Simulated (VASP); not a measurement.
# BeSe in VASP: one cell, several levels of theory

The task here is to estimate one member of a computed series from the others.

Program: VASP 6.6.1. PAW datasets, plane waves. (Simulation; spin polarisation is off.)

### The cell

The cell comes from an earlier relaxation with r2SCAN in another program.

Space group F-43m (No. 216), cubic; a = 5.162 Å in the conventional setting, 17.19 Å³ an atom. Be has 4 Se at 2.24 Å; Se has 4 Be at 2.24 Å.

As a file:

```cif
data_structure
_symmetry_space_group_name_H-M 'F-43m'
_symmetry_Int_Tables_number 216
_cell_length_a 5.1621
_cell_length_b 5.1621
_cell_length_c 5.1621
_cell_angle_alpha 90.000
_cell_angle_beta 90.000
_cell_angle_gamma 90.000
_cell_volume 137.55
loop_
_atom_site_label
_atom_site_type_symbol
_atom_site_symmetry_multiplicity
_atom_site_Wyckoff_symbol
_atom_site_fract_x
_atom_site_fract_y
_atom_site_fract_z
_atom_site_occupancy
Be1 Be 4 a 0.00000 0.00000 0.00000 1
Se1 Se 4 d 0.25000 0.25000 0.75000 1
```

The first run:

INCAR

```
ENCUT = 520.000000
SIGMA = 0.020000
EDIFF = 1.00e-07
GGA = PE
PREC = Accurate
IBRION = -1
ISIF = 2
ISMEAR = -1
NBANDS = 11
NELM = 120
NSW = 0
LASPH = .TRUE.
LCHARG = .TRUE.
LELF = .TRUE.
LWAVE = .FALSE.
LREAL = .FALSE.
```

KPOINTS

```
KPOINTS created by Atomic Simulation Environment
0
Gamma
8 8 8
0 0 0
```

KPOINTS_OPT

```
special points
6
Reciprocal
0.0000000000 0.0000000000 0.0000000000 1
0.5000000000 0.0000000000 0.5000000000 1
0.5000000000 0.2500000000 0.7500000000 1
0.3750000000 0.3750000000 0.7500000000 1
0.5000000000 0.5000000000 0.5000000000 1
0.6250000000 0.2500000000 0.6250000000 1
```

POSCAR

```
Be Se
 1.0000000000000000
    -0.0000000000000000    2.5810353740689878    2.5810353740689878
     2.5810353740689878    0.0000000000000000    2.5810353740689878
     2.5810353740689878    2.5810353740689878    0.0000000000000000
 Be  Se
   1   1
Cartesian
  0.0000000000000000  0.0000000000000000  0.0000000000000000
  1.2905176870344939  1.2905176870344939  1.2905176870344939
```

Potentials: the recommended PBE PAW datasets, 8 valence electrons in the neutral cell.

On the command line:

```sh
> mpirun -np 1 vasp_std
```

Among the steps run: PBE at this geometry; Single point with r2SCAN; LDA at this geometry; Single point with PBEsol; Single point with PBE+SOC; Linear response to a field, PBE.

One table of the session follows, with a row left open; its other results are not shown here.

```
  level  gap (eV)  pressure (GPa)  unnamed: gap (eV)  unnamed: pressure (GPa)
    PBE      2.64            0.89              2.66                    0.70
 r2SCAN      3.12            0.26              3.12                    0.00
    LDA         ?               ?                 ?                       ?
 PBEsol      2.49           -1.20              2.51                   -1.48
PBE+SOC      2.50            0.90              2.51                    0.70
```

**Question.** Estimate the row for LDA.

**Answer.** gap (eV): 2.49; pressure (GPa): -3.36; the unnamed code: gap (eV): 2.50; the unnamed code: pressure (GPa): -3.61.

Cost: 6 timed runs behind this (inputs of 2 atoms) took 12 s to 5.8 min of wall time each (median 30 s), on one MPI rank of Intel Xeon Platinum 8488C. Of these: PBEsol single point, 12 s; LDA single point, 13 s; PBE single point, 14 s; r2SCAN single point, 46 s. This isn't a like-for-like benchmark. The hosts were shared, so the times are rough.
